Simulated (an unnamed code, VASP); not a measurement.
## SnH5: VASP beside the unnamed code

The input INCAR:

```
SYSTEM = SnH5
ALGO = Normal
EDIFF = 1E-7
EDIFFG = -0.04
ENCUT = 600
GGA = PE
IBRION = 2
ISIF = 3
ISMEAR = 0
LASPH = .True.
LCHARG = .False.
LREAL = .False.
LWAVE = .False.
NELM = 100
NSW = 90
PREC = Accurate
SIGMA = 0.1
```

The input KPOINTS:

```
k-points
0
Gamma
  6 6 2
  0 0 0
```

POSCAR

```
SnH5
1.0
    2.6255880400      0.0000000000      0.0000000000
   -1.3127940200      2.2738259400      0.0000000000
    0.0000000000      0.0000000000     13.4769228700
Sn H
1 5
Direct
    0.3333333300      0.6666666700      0.0000000000
    0.6666666700      0.3333333300      0.8184250000
    0.3333333300      0.6666666700      0.6598208500
    0.6666666700      0.3333333300      0.5000000000
    0.3333333300      0.6666666700      0.3401791500
    0.6666666700      0.3333333300      0.1815750000
```

Input for the unnamed code:

```yaml
crystal:
  lattice:
    - [2.62558804, 0.0, 0.0]
    - [-1.31279402, 2.27382594, 0.0]
    - [0.0, 0.0, 13.47692287]
  atoms:
    - { symbol: Sn, position: [0.33333333, 0.66666667, 0.0] }
    - { symbol: H, position: [0.66666667, 0.33333333, 0.818425] }
    - { symbol: H, position: [0.33333333, 0.66666667, 0.65982085] }
    - { symbol: H, position: [0.66666667, 0.33333333, 0.5] }
    - { symbol: H, position: [0.33333333, 0.66666667, 0.34017915] }
    - { symbol: H, position: [0.66666667, 0.33333333, 0.181575] }
basis:
  ecutwfc: 420
kpoints:
  mp_grid: { grid: [6, 6, 2] }
hamiltonian:
  xc: pbe
scf:
  occupations: { method: gaussian, width: 0.1 }
  lower_state_search: "off"
output:
  forces: true
  stress: true
  eigenvalues: true
relax:
  adjacent_minimum: "off"
  f_tol: 0.04
  max_steps: 70
  cell: { stress_tol: 0.4 }
```

Change from the starting cell: species swapped into the CeMg5 type (P-6m2, No. 187).

Alike in both runs: task relaxation of cell and atoms; functional PBE; k mesh 6 × 6 × 2; occupations gaussian, width 0.1 eV; no spin polarisation.

|  | VASP | unnamed code |
| --- | --- | --- |
| version | VASP 6.6.1 | unnamed code |
| potentials or method | VASP PAW PBE potentials, release 64 (Sn_d, H) | scalar-relativistic, plane waves, PAW |
| plane-wave cutoff (eV) | 600 | 420 |
| valence electrons in the cell | 19 | 19 |

```tsv
	VASP	unnamed code	unnamed code less VASP
gap on the k mesh at the Fermi level, each at its own relaxed structure (eV)	none	none	-
relaxed volume (Å³/atom)	9.86	10.11	+0.254
relaxed cell length with the largest relative difference (Å)	3.571	3.618	+0.0474
energy change over the relaxation (meV/atom)	-1730	-1745	-14.9
```

A gap of «none» marks a metal or a gap that the smearing closes.

Caveats: the k mesh is coarse (spacing up to 0.46 Å⁻¹), so the values aren't converged; the volume moved by over 15 % (VASP).

Run times:

|  | VASP | unnamed code |
| --- | --- | --- |
| wall time | not given | 61 s |
| run on | 1 core | 1 thread |
| processor | Intel Xeon 6975P-C (Granite Rapids) | Arm Neoverse V2 |
| launch command | `mpirun -np 1 vasp_std > vasp.out` | `dft run input.yaml --threads 1 --pin off --max-ram 2560MiB --backend cpu --events-out ev --progress --plain --runs-dir out` |

Each time is that of a single run on a shared host, so it is rough. The unnamed code's time covers its whole relaxation, of 37 steps. The unnamed code was a development build. These times show the scale of the cost.
